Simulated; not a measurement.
input.yaml

```yaml
crystal:
  lattice:
    - [5.6120629134, 0.0, 0.0]
    - [0.0, 5.6120629134, 0.0]
    - [0.0, 0.0, 5.6120629134]
  atoms:
    - { symbol: Ge, position: [1.0, 0.0, 0.0] }
    - { symbol: Ge, position: [0.5, 0.5, 0.5] }
    - { symbol: Ge, position: [0.25, 0.0, 0.5] }
    - { symbol: Ge, position: [0.75, 1.0, 0.5] }
    - { symbol: Ge, position: [0.5, 0.25, 1.0] }
    - { symbol: Ge, position: [0.5, 0.75, 0.0] }
    - { symbol: Ge, position: [0.0, 0.5, 0.25] }
    - { symbol: Ge, position: [0.0, 0.5, 0.75] }
hamiltonian:
  xc: blyp
  pseudopotentials:
    kind: paw
    paw:
      Ge: "pseudopotentials/Ge.paw"
basis:
  ecutwfc: 420
  fft_grid_basis: typed
kpoints:
  mp_grid: { grid: [6, 6, 6], shift: [0, 0, 0] }
magnetization:
  spin_polarized: false
scf:
  occupations: { method: fermi_dirac, width: 0.1 }
```

Output

```
Engine: dft, aarch64-unknown-linux-gnu
Pseudopotentials: kind: paw
Pseudopotential: Ge, paw, valence charge 14, recommended cutoff 420 eV (normal) 
Functional definition: BLYP
  parameter beta = 0.0042
  parameter a = 0.04918
  parameter b = 0.132
  parameter c = 0.2533
  parameter d = 0.349
  exchange = b88_x(beta = beta)
  correlation = lyp_c(a = a, b = b, c = c, d = d)
Crystal: 8 atoms, lattice volume = 176.753 Å³
Basis set: ecut = 420 eV, 3407 PW (Γ), exchange–correlation on 80×80×80 points (8 copies of the dense FFT grid, shifted against one another)
Bands: 64, of which v1, the nominal top of the filled ones, is band 56 counted from 1 (55 counted from 0)
Symmetry: 48 space group operations
Space group: Pm-3n (ITA 223), of the structure as read, at distance tolerance 5.6e-5 Å
k-points: 20 of 216
Non-local potential: Ge, projectors of the file, l = 0: 2, l = 1: 2, l = 2: 3, l = 3: 1
PAW form: soft (Blöchl's): semilocal exchange-correlation on the pseudo side does not see the compensation charge
PAW frozen core: Ge, regenerated for the run's functional, and the local potential with it (the file was generated under x = pbe(κ = 0.804, μ = 0.2195149727645171), c = pbe(β = 0.06672455060314922))
PAW one-centre angular grid: Ge, 590 points (default); XC on 64 Gauss nodes
Initial density: superposition of atomic densities (neutral atoms: chi_scale 0, normalization atom), corrected by the library's trained network
Initial wavefunctions: pseudopotential atomic-orbital guess
Functional: x = b88, c = lyp
SCF iter   1: F=—  HF=-34437.473849 eV  |F-HF|=—  |Δ(HF+E_count)|=         —  Δρ=8.01e-3  dr2=1.07e-1  ethr=1.77e-3  ⟨swp⟩=5.5  Hψ=4183  notcnv=0
SCF iter   2: F=—  HF=-34437.451569 eV  |F-HF|=—  |Δ(HF+E_count)|=   2.23e-2  Δρ=5.39e-3  dr2=5.08e-2  ethr=9.59e-5  ⟨swp⟩=1.0  Hψ=1500  notcnv=0
SCF iter   3: F=—  HF=-34437.441762 eV  |F-HF|=—  |Δ(HF+E_count)|=   9.81e-3  Δρ=1.66e-3  dr2=2.80e-3  ethr=4.54e-5  ⟨swp⟩=3.0  Hψ=2545  notcnv=0
SCF iter   4: F=—  HF=-34437.439817 eV  |F-HF|=—  |Δ(HF+E_count)|=   1.95e-3  Δρ=1.12e-3  dr2=8.84e-4  ethr=2.50e-6  ⟨swp⟩=2.0  Hψ=2218  notcnv=0
SCF iter   5: F=—  HF=-34437.439875 eV  |F-HF|=—  |Δ(HF+E_count)|=   5.85e-5  Δρ=6.12e-4  dr2=2.45e-4  ethr=7.90e-7  ⟨swp⟩=2.0  Hψ=2406  notcnv=0
SCF iter   6: F=—  HF=-34437.439541 eV  |F-HF|=—  |Δ(HF+E_count)|=   3.35e-4  Δρ=2.56e-4  dr2=4.51e-5  ethr=2.19e-7  ⟨swp⟩=2.0  Hψ=2125  notcnv=0
SCF iter   7: F=—  HF=-34437.439478 eV  |F-HF|=—  |Δ(HF+E_count)|=   6.31e-5  Δρ=6.51e-5  dr2=3.51e-6  ethr=4.03e-8  ⟨swp⟩=2.0  Hψ=2401  notcnv=0
SCF iter   8: F=—  HF=-34437.439668 eV  |F-HF|=—  |Δ(HF+E_count)|=   1.91e-4  Δρ=1.03e-5  dr2=1.47e-7  ethr=3.14e-9  ⟨swp⟩=2.0  Hψ=2403  notcnv=0
SCF iter   9: F=-34437.439669 eV  HF=-34437.439668 eV  |F-HF|=6.71e-9  |Δ(HF+E_count)|=   4.18e-8  Δρ=2.28e-6  dr2=7.71e-9  ethr=8.93e-11  ⟨swp⟩=2.0  Hψ=2486  notcnv=0
SCF 1 converged in 9 iterations: F = -34437.439669 eV  dr2 = 7.71e-9
SCF converged after 9 iterations
Free energy (F): -34437.439669 eV
Harris-Foulkes:  -34437.439668 eV  (|F-HF|=6.71e-9)
Internal energy: -34437.283594 eV  (E = F + TS)
E sigma→0 (E₀):  -34437.361631 eV
Entropy (-TS):   -0.156075 eV (-19.509 meV/atom)
Fermi energy:    9.372576 eV
--- Per-component energies (eV) ---
  E_band       = -1096.379050
  E_kinetic    = 876.445011
  E_local      = -18059.422702  (includes V_loc(G=0)·N_el)
  E_nonlocal   = 3276.355280
  E_hartree    = 7865.863617
  E_xc         = -591.196545
  E_vxc        = -495.164249  (∫ρ·V_xc dr)
  E_paw        = -16212.356084  (= ΣΔE_a)
  E_vpaw       = -2426.319687  (= ΣTr[D̂ρ^β])
  E_aug_tail   = 0.001813  (compensation charges beyond the density's cutoff)
  E_ewald      = -11593.859331
  E_core_change = 0.885346  (= ΣΔE_core)
  E_smearing   = -0.156075  (= −TS)
  E_closure    = 0.000000  (closes the sum)
  Σ components = -34437.439669   (vs F -34437.439669, Δ=0.00e0)
```

Command:

```sh
dft run input.yaml --threads 4 --pin off --max-ram 8192MiB --backend cpu --events-out ev --progress --plain --runs-dir out
```

On 4 threads of Arm Neoverse V2 (shared host) this took about 3.6 s of wall time and 14 s of CPU time, with 0.63 GiB at the peak.
